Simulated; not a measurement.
## Is this Zn4S3O structure stable?

The cell was found from a structure generator's guess, not taken from experiment.

All numbers below come from DFT PBE, scalar-relativistic, plane waves, PAW. The final run on the 8-atom cell used 420 eV, a Γ-centred 8×8×4 mesh, 0.02 eV smearing and no spin polarisation.

```cif
data_structure
_symmetry_space_group_name_H-M 'P-4m2'
_symmetry_Int_Tables_number 115
_cell_length_a 3.7317
_cell_length_b 3.7317
_cell_length_c 10.2698
_cell_angle_alpha 90.000
_cell_angle_beta 90.000
_cell_angle_gamma 90.000
_cell_volume 143.01
loop_
_atom_site_label
_atom_site_type_symbol
_atom_site_symmetry_multiplicity
_atom_site_Wyckoff_symbol
_atom_site_fract_x
_atom_site_fract_y
_atom_site_fract_z
_atom_site_occupancy
Zn1 Zn 2 g 0.50000 0.00000 0.59096 1
Zn2 Zn 2 g 0.00000 0.50000 0.86285 1
S1 S 2 e 0.00000 0.00000 0.72663 1
S2 S 1 b 0.50000 0.50000 0.00000 1
O1 O 1 c 0.50000 0.50000 0.50000 1
```

The zero of energy is the elements' standard structures at the same level (O₂ as a molecule); no fitted shifts are applied.

Question: These tests were run: energy against the elements; random kick, then relaxation without symmetry; phonons on a 2×2×1 q mesh; elastic tensor. What do they show?

Answer:

```json
{"test": "energy against the elements", "result": "−0.910 eV/atom"}
{"test": "random kick, then relaxation without symmetry", "result": "returns"}
{"test": "phonons on a 2×2×1 q mesh", "result": "no imaginary mode on the mesh, but the interpolation dips to 15i cm⁻¹ between its points"}
{"test": "elastic tensor", "result": "least eigenvalue 23 GPa"}
```

It fails none of these tests outright. Whether a mixture of other phases lies lower isn't tested here. Undecided within the accuracy: phonons on a 2×2×1 q mesh.

The reference form of S is held partly by dispersion forces, which this level lacks. The kick test ran on a coarse mesh. The run for the phonons used an 8×8×4 k mesh. The run for the elastic tensor used an 8×8×4 k mesh.

Wall time of the runs, where recorded: PBE single point (8 atoms), 3.3 s; PBE cell relaxation (2 runs, 8 atoms), 19 to 33 s each; PBE elastic-constant run (8 atoms), 12 min; PBE phonon run, 29 min. They ran on one thread of AMD EPYC 9R45 (Zen 5). Launch command: `dft run input.yaml --threads 1 --pin off --max-ram 2560MiB --backend cpu --events-out ev --progress --plain --runs-dir out`. The times give a sense of scale, and aren't a controlled comparison. The hosts were shared with other jobs. The program was a development build.
